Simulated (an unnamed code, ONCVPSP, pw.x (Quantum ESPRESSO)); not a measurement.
# Equation-of-state test of one ONCV potential (Cu (Z = 29))

- Element: Cu (Z = 29)
- Generator: ONCVPSP 4.0.1.1 (patched build)
- Type: optimised norm-conserving Vanderbilt (ONCV)
- Functional: PBE
- Relativity: scalar-relativistic
- Frozen core: [Ne] 3s2
- Valence charge: 17
- Reference configuration: 3p6 3d10 4s1
- Partial waves: 4s: rc 2.20 bohr, ncon 4, nbas 7, qcut 2.7 1/bohr, 2 projectors, debl 0.4 Ha; 3p: rc 1.05 bohr, ncon 4, nbas 7, qcut 13.3 1/bohr, 2 projectors, debl 3.2 Ha; 3d: rc 1.45 bohr, ncon 3, nbas 7, qcut 11.9 1/bohr, 1 projector
- Local potential: polynomial inside 0.90 bohr (lpopt 4, dvloc0 3 Ha)
- Core correction: Teter function fitted to the true core (icmod 2), fcfact 0.45

Atomic tests: cutoffs needed: 51 Ha and 58 Ha (the cutoffs (Ha) at which the residual kinetic energy of the hardest occupied pseudo-wave falls to 1 and 0.1 mHa per electron); ghost test: no bound ghost flagged; GHOST(+) flagged for s at 21.4 eV; configuration tests: 1 of 4 tests not solved or not reliable.

Crystal test: bcc Cu in pw.x 7.5, no spin, 16³ k-points, Fermi–Dirac smearing 0.01 Ry, cutoffs 135/540 Ry. The reference is all-electron LAPW (unnamed code) with the same functional, mesh and smearing; V0 and B0 come from Birch–Murnaghan fits to the pressures at five volumes. Errors are pseudo minus all-electron; Δ is the rms difference of the E(V) curves that follow from these fits, minima aligned, over ±6 % about the mean V0. Mesh and smearing are coarse, so the numbers serve the comparison and aren't converged zero-temperature values; the lattice is a test structure that the element need not adopt.

All-electron: a0 = 2.885 Å (V0 = 12.01 Å³/atom), B0 = 138.4 GPa.

Q: How far does the potential miss the all-electron equation of state?

A: mean pressure error (GPa): -2.71; a0 (Å): 2.870; a0 error (%): -0.53; B0 error (%): +36.1; Δ (meV/atom): 6.8. This is a poor potential for the solid. The generator flags a localised state at positive energy (s at 21 eV). Atomic configuration tests: 1 of 4 tests not solved or not reliable.

```tsv
V (Å³/atom)	P all-electron (GPa)	P pseudo (GPa)
11.418	7.97	7.16
11.719	3.63	1.72
12.019	-0.10	-3.00
12.319	-3.30	-6.99
12.620	-6.04	-10.29
```

Q: At the middle volume, how do free energy and pressure move when the wave cutoff is lowered (ecutrho kept at four times it)?

A:

```csv
cutoff (Ry),shift of F (meV/atom),shift of P (GPa)
61,+45616.5,-2204.32
81,+5880.5,-494.06
108,+137.9,-21.95
```

Input at the middle volume:

```
&control
  calculation='scf', prefix='x', pseudo_dir='./', outdir='./tmp', tstress=.true., disk_io='low'
/
&system
  ibrav=0, nat=1, ntyp=1, ecutwfc=135, ecutrho=540, nbnd=17,
  occupations='smearing', smearing='fd', degauss=0.01
/
&electrons
  conv_thr=1e-09, mixing_beta=0.4, electron_maxstep=70
/
ATOMIC_SPECIES
Cu 1.0 Cu.UPF
CELL_PARAMETERS angstrom
  -1.44301036 1.44301036 1.44301036
  1.44301036 -1.44301036 1.44301036
  1.44301036 1.44301036 -1.44301036
ATOMIC_POSITIONS crystal
Cu 0.0000 0.0000 0.0000
K_POINTS automatic
16 16 16 0 0 0
```

```bash
pw.x < Cu.scf.in > Cu.scf.out
```

Lines of the output:

```
Message from routine setup:
     using ibrav=0 with symmetry is DISCOURAGED, use correct ibrav instead
     lattice parameter (alat)  =       4.7231  a.u.
     unit-cell volume          =      81.1082 (a.u.)^3
     number of electrons       =        17.00
     number of Kohn-Sham states=           17
     kinetic-energy cutoff     =     135.0000  Ry
     charge density cutoff     =     540.0000  Ry
     scf convergence threshold =      1.0E-09
     Exchange-correlation= PBE
     number of k points=   145  Fermi-Dirac smearing, width (Ry)=  0.0100
     iteration #  1     ecut=   135.00 Ry     beta= 0.40
     total energy              =    -297.36780639 Ry
     estimated scf accuracy    <       0.29466995 Ry
     iteration #  2     ecut=   135.00 Ry     beta= 0.40
     total energy              =    -297.44928456 Ry
     estimated scf accuracy    <       0.09528294 Ry
     iteration #  3     ecut=   135.00 Ry     beta= 0.40
     total energy              =    -297.46384427 Ry
     estimated scf accuracy    <       0.00144392 Ry
     iteration #  4     ecut=   135.00 Ry     beta= 0.40
     total energy              =    -297.46413647 Ry
     estimated scf accuracy    <       0.00035146 Ry
     iteration #  5     ecut=   135.00 Ry     beta= 0.40
     total energy              =    -297.46411588 Ry
     estimated scf accuracy    <       0.00009050 Ry
     iteration #  6     ecut=   135.00 Ry     beta= 0.40
     total energy              =    -297.46413205 Ry
     estimated scf accuracy    <       0.00000053 Ry
     iteration #  7     ecut=   135.00 Ry     beta= 0.40
     total energy              =    -297.46413212 Ry
     estimated scf accuracy    <          7.1E-09 Ry
     iteration #  8     ecut=   135.00 Ry     beta= 0.40
     total energy              =    -297.46413213 Ry
     estimated scf accuracy    <          6.9E-09 Ry
     iteration #  9     ecut=   135.00 Ry     beta= 0.40
     total energy              =    -297.46413212 Ry
     estimated scf accuracy    <       0.00000010 Ry
     iteration # 10     ecut=   135.00 Ry     beta= 0.40
     total energy              =    -297.46413212 Ry
     estimated scf accuracy    <          6.2E-09 Ry
     iteration # 11     ecut=   135.00 Ry     beta= 0.40
     total energy              =    -297.46413212 Ry
     estimated scf accuracy    <          2.6E-09 Ry
     iteration # 12     ecut=   135.00 Ry     beta= 0.40
     the Fermi energy is    15.5681 ev
!    total energy              =    -297.46413212 Ry
     estimated scf accuracy    <          1.2E-11 Ry
     smearing contrib. (-TS)   =      -0.00166478 Ry
     The total energy is F=E-TS. E is the sum of the following terms:
     one-electron contribution =    -157.81923078 Ry
     hartree contribution      =      92.92356525 Ry
     xc contribution           =     -39.72132962 Ry
     ewald contribution        =    -192.84547220 Ry
     convergence has been achieved in  12 iterations
          total   stress  (Ry/bohr**3)                   (kbar)     P=      -29.97
```

The run at the middle volume (145 k-points, 12 iterations) took about 76 s on one core of a shared host (Neoverse-V2, 96 threads, 371 GiB, load 28).
